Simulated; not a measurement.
LiGaO2, ordered on the rocksalt lattice (R-3m) with 4 atoms a cell at its r2SCAN geometry, run at 4 levels of theory. All values are calculated for a non-magnetic cell, which may be hypothetical.

The r2SCAN input:
```yaml
crystal:
  lattice:
    - [1.4538406782, 0.8393753069, 4.8023766909]
    - [-1.4538406782, 0.8393753069, 4.8023766909]
    - [0.0, -1.6787506138, 4.8023766909]
  atoms:
    - { symbol: Li, position: [1.0, 0.0, 0.0] }
    - { symbol: Ga, position: [0.5, 0.5, 0.5] }
    - { symbol: O, position: [0.2414855582, 0.2414855582, 0.2414855582] }
    - { symbol: O, position: [0.7585144418, 0.7585144418, 0.7585144418] }
kpoints:
  mp_grid: { grid: [10, 10, 10] }
  band_path:
    path:
      - [0.0, 0.0, 0.0]
      - [0.5, 0.5, 0.5]
      - [0.8129671957, 0.1870328043, 0.5]
      - [0.5, -0.1870328043, 0.1870328043]
      - [0.5, 0.0, 0.0]
      - [0.3435164021, -0.3435164021, 0.0]
      - [0.6564835979, 0.0, 0.3435164021]
      - [0.5, 0.0, 0.5]
      - [-0.005208, 0.177083, -0.182292]
    npoints: 1
hamiltonian:
  xc: r2scan
scf:
  occupations: { method: fixed }
  n_extra_bands: 5
output:
  forces: true
  stress: true
  eigenvalues: true
  write_density: true
  write_potential: true
  elf: true
  volumetric_format: npy
```

Main results, then, where recorded, the levels near the gap in eV from the Fermi energy (columns number the bands from 0), one row a point of the path (Γ, T, H₂, H₀, L, S₀, S₂, F, (-0.005, 0.177, -0.182)):
```
Crystal: 4 atoms, lattice volume = 35.163 Å³
Symmetry: 12 space group operations
Space group: R-3m (ITA 166)
```
```
Basis set: ecut = 500 eV, 893 PW (Γ), FFT grids on a1−a2, a2, −a2+a3
k-points: 116 of 1000
SCF converged after 7 iterations
Free energy (F): -5136.085046 eV
Fermi energy:    7.081794 eV
--- Forces (eV/Å), atoms counted from 1 ---
  atom   1  Li      0.00000      0.00000      0.00000
  atom   2  Ga      0.00000      0.00000      0.00000
  atom   3  O       0.00000      0.00000      0.00035
  atom   4  O       0.00000      0.00000    -0.00035
--- Stress (GPa, compression-positive) ---
        0.012972       0.000000       0.000000
        0.000000       0.012972       0.000000
        0.000000       0.000000       0.012429
  P = ⅓ Tr σ = 0.0128 GPa (0.128 kbar)
```
```tsv
band_9	band_10	band_11	band_12	band_13	band_14	band_15	band_16
-0.393	-0.393	-0.216	-0.184	-0.184	4.896	7.893	14.069
-1.757	-0.476	-0.476	-0.116	-0.116	5.990	8.281	13.689
-4.015	-3.653	-2.803	-0.742	-0.713	8.861	11.329	11.632
-4.015	-3.653	-2.803	-0.742	-0.713	8.861	11.329	11.632
-4.505	-2.057	-2.026	-1.321	-0.442	7.958	10.476	11.975
-3.957	-3.725	-2.898	-0.750	-0.704	8.926	11.352	11.706
-3.957	-3.725	-2.898	-0.750	-0.704	8.926	11.352	11.706
-5.114	-2.250	-1.821	-0.131	-0.117	7.925	8.209	12.791
-3.331	-3.165	-1.320	-1.024	0.014	7.895	11.201	11.523
```

r2SCAN gives an indirect gap of 4.88 eV, from k = (-0.005, 0.177, -0.182) to Γ; the least direct gap is 5.08 eV at Γ.

Q: Another run on the same cell gave
```
Basis set: ecut = 420 eV, 677 PW (Γ), FFT grids on a1−a3, a2−a3, a3
k-points: 65 of 512
hybrid outer 1: dexx = +1.347e-2 eV, tail = 4.59e-5 eV
hybrid outer 2: dexx = +5.463e-7 eV, tail = 2.66e-8 eV, Δε = 2.32e-3 eV, ΔF = 1.57e-2 eV/Å
hybrid outer 3: dexx = +3.754e-10 eV, tail = 3.33e-10 eV, Δε = 1.01e-4 eV, ΔF = 3.24e-5 eV/Å
hybrid SCF converged: 3 outer / 13 inner (+2 warm-up)
Free energy (F): -5125.753747 eV
Fermi energy:    6.272720 eV
--- Forces (eV/Å), atoms counted from 1 ---
  atom   1  Li      0.00000      0.00000      0.00000
  atom   2  Ga      0.00000      0.00000      0.00000
  atom   3  O       0.00000      0.00000    -0.09188
  atom   4  O       0.00000      0.00000      0.09188
--- Stress (GPa, compression-positive) ---
       -0.493011       0.000000       0.000000
        0.000000      -0.493011       0.000000
        0.000000       0.000000      -0.412975
  P = ⅓ Tr σ = -0.4663 GPa (-4.663 kbar)
```
```tsv
band_9	band_10	band_11	band_12	band_13	band_14	band_15	band_16
-0.360	-0.360	-0.226	-0.183	-0.183	5.940	8.820	15.219
-1.851	-0.448	-0.448	-0.112	-0.112	7.089	9.250	14.640
-4.256	-3.874	-2.932	-0.801	-0.771	10.110	12.323	12.675
-4.256	-3.874	-2.932	-0.801	-0.771	10.110	12.323	12.675
-4.743	-2.185	-2.098	-1.427	-0.459	9.143	11.504	12.938
-4.195	-3.954	-3.029	-0.809	-0.762	10.183	12.360	12.730
-4.195	-3.954	-3.029	-0.809	-0.762	10.183	12.360	12.730
-5.399	-2.338	-1.926	-0.149	-0.125	9.120	9.129	13.667
-3.514	-3.334	-1.373	-1.078	0.010	9.086	12.271	12.582
```
Which level of theory and mesh gave it?

A: It is HSE06, judged by the exchange loop and the size of the gap (a near hybrid could fit too), on 8×8×8; the blocks that differ from the first input, but for the band path:
```yaml
kpoints:
  mp_grid: { grid: [8, 8, 8] }
hamiltonian:
  xc: hse06
```
The HSE06 gap is indirect, 5.93 eV (k = (-0.005, 0.177, -0.182) to Γ), below the direct gap of 6.12 eV at Γ. The mean stress, -0.5 GPa, is small, and the program warns that its thresholds are loose for a hybrid's stress.

Q: Another run on the same cell gave
```
Basis set: ecut = 420 eV, 677 PW (Γ), FFT grids on a1−a3, a2−a3, a3
k-points: 65 of 512
hybrid outer 1: dexx = +2.108e-2 eV, tail = 7.12e-5 eV
hybrid outer 2: dexx = +9.690e-7 eV, tail = 3.29e-8 eV, Δε = 3.68e-3 eV, ΔF = 1.87e-2 eV/Å
hybrid outer 3: dexx = +5.053e-10 eV, tail = 4.09e-10 eV, Δε = 5.61e-5 eV, ΔF = 1.44e-5 eV/Å
hybrid SCF converged: 3 outer / 14 inner (+2 warm-up)
Free energy (F): -5126.061860 eV
Fermi energy:    5.743180 eV
--- Forces (eV/Å), atoms counted from 1 ---
  atom   1  Li      0.00000      0.00000      0.00000
  atom   2  Ga      0.00000      0.00000      0.00000
  atom   3  O       0.00000      0.00000    -0.13639
  atom   4  O       0.00000      0.00000      0.13639
--- Stress (GPa, compression-positive) ---
       -1.147492       0.000000       0.000000
        0.000000      -1.147492       0.000000
        0.000000       0.000000      -1.064738
  P = ⅓ Tr σ = -1.1199 GPa (-11.199 kbar)
```
```tsv
band_9	band_10	band_11	band_12	band_13	band_14	band_15	band_16
-0.359	-0.359	-0.232	-0.185	-0.185	6.877	9.780	16.233
-1.888	-0.449	-0.449	-0.114	-0.114	8.052	10.220	15.623
-4.307	-3.920	-2.966	-0.819	-0.789	11.111	13.309	13.671
-4.307	-3.920	-2.966	-0.819	-0.789	11.111	13.309	13.671
-4.795	-2.217	-2.118	-1.458	-0.468	10.132	12.493	13.922
-4.246	-4.002	-3.065	-0.827	-0.781	11.186	13.349	13.723
-4.246	-4.002	-3.065	-0.827	-0.781	11.186	13.349	13.723
-5.459	-2.362	-1.953	-0.157	-0.127	10.086	10.109	14.631
-3.556	-3.377	-1.393	-1.097	0.004	10.079	13.263	13.581
```
Which level of theory and mesh gave it?

A: It is DDH-PBE0, judged by the exchange loop and the size of the gap (a near hybrid could fit too), on 8×8×8; the blocks that differ from the first input, but for the band path:
```yaml
crystal:
  host: atoms
kpoints:
  mp_grid: { grid: [8, 8, 8] }
hamiltonian:
  xc:
    exchange: pbe
    correlation: pbe
    exx: { coeff: inverse_dielectric }
```
With DDH-PBE0 the valence top lies at k = (-0.005, 0.177, -0.182) and the conduction bottom at Γ, 6.87 eV higher; the smallest vertical gap, at Γ, is 7.06 eV. The mean pressure at these positions is -1.1 GPa, compression counted positive. The stress of a hybrid is loosely converged here.

Q: In the first input these blocks are replaced (the band path and keys that only write files left aside):
```yaml
kpoints:
  mp_grid: { grid: [8, 8, 8] }
hamiltonian:
  xc: pbe0
```
What comes out?

A:
```
Basis set: ecut = 420 eV, 677 PW (Γ), FFT grids on a1−a2, a2, −a2+a3
k-points: 65 of 512
hybrid outer 1: dexx = +1.681e-2 eV, tail = 5.22e-5 eV
hybrid outer 2: dexx = +6.899e-7 eV, tail = 2.40e-8 eV, Δε = 3.07e-3 eV, ΔF = 1.60e-2 eV/Å
hybrid outer 3: dexx = +2.893e-10 eV, tail = 2.54e-10 eV, Δε = 1.49e-4 eV, ΔF = 4.09e-5 eV/Å
hybrid SCF converged: 3 outer / 13 inner (+2 warm-up)
Free energy (F): -5126.001450 eV
Fermi energy:    5.876733 eV
--- Forces (eV/Å), atoms counted from 1 ---
  atom   1  Li      0.00000      0.00000      0.00000
  atom   2  Ga      0.00000      0.00000      0.00000
  atom   3  O       0.00000      0.00000    -0.09666
  atom   4  O       0.00000      0.00000      0.09666
--- Stress (GPa, compression-positive) ---
       -0.505484       0.000000       0.000000
        0.000000      -0.505484       0.000000
        0.000000       0.000000      -0.490633
  P = ⅓ Tr σ = -0.5005 GPa (-5.005 kbar)
```
```tsv
band_9	band_10	band_11	band_12	band_13	band_14	band_15	band_16
-0.360	-0.360	-0.229	-0.183	-0.183	6.670	9.573	15.988
-1.877	-0.450	-0.450	-0.113	-0.113	7.840	10.009	15.403
-4.282	-3.897	-2.952	-0.811	-0.781	10.876	13.089	13.446
-4.282	-3.897	-2.952	-0.811	-0.781	10.876	13.089	13.446
-4.770	-2.203	-2.108	-1.447	-0.465	9.904	12.274	13.701
-4.222	-3.978	-3.050	-0.820	-0.773	10.950	13.128	13.499
-4.222	-3.978	-3.050	-0.820	-0.773	10.950	13.128	13.499
-5.431	-2.351	-1.940	-0.152	-0.125	9.879	9.881	14.429
-3.537	-3.359	-1.386	-1.090	0.007	9.853	13.035	13.356
```
The PBE0 gap is indirect, 6.66 eV (k = (-0.005, 0.177, -0.182) to Γ), below the direct gap of 6.85 eV at Γ. With the atoms held, the mean pressure is -0.5 GPa (compression positive). (The program warns that its thresholds are loose for a hybrid's stress.)

Small level splittings and stresses of the hybrids carry the error of their coarser meshes.

Totals of different functionals can't be compared.

Timing: 8 timed runs behind this (inputs of 4 atoms) needed 5.5 s to 8.4 min of wall time each (median 75 s), on 2 threads of Arm Neoverse N1. Of these: PBE band structure, 5.5 s; r2SCAN single point, 13 s; r2SCAN relaxation, 48 s; PBE relaxation, 59 s; PBE0 single point, 7.5 min; HSE06 single point, 7.5 min. Launch command: `dft run input.yaml --threads 2 --pin off --max-ram 2211MiB --backend cpu --events-out ev --progress --plain --runs-dir out`. The times give a sense of scale, and aren't a controlled comparison. The machines were shared with other jobs. The program was a development build.
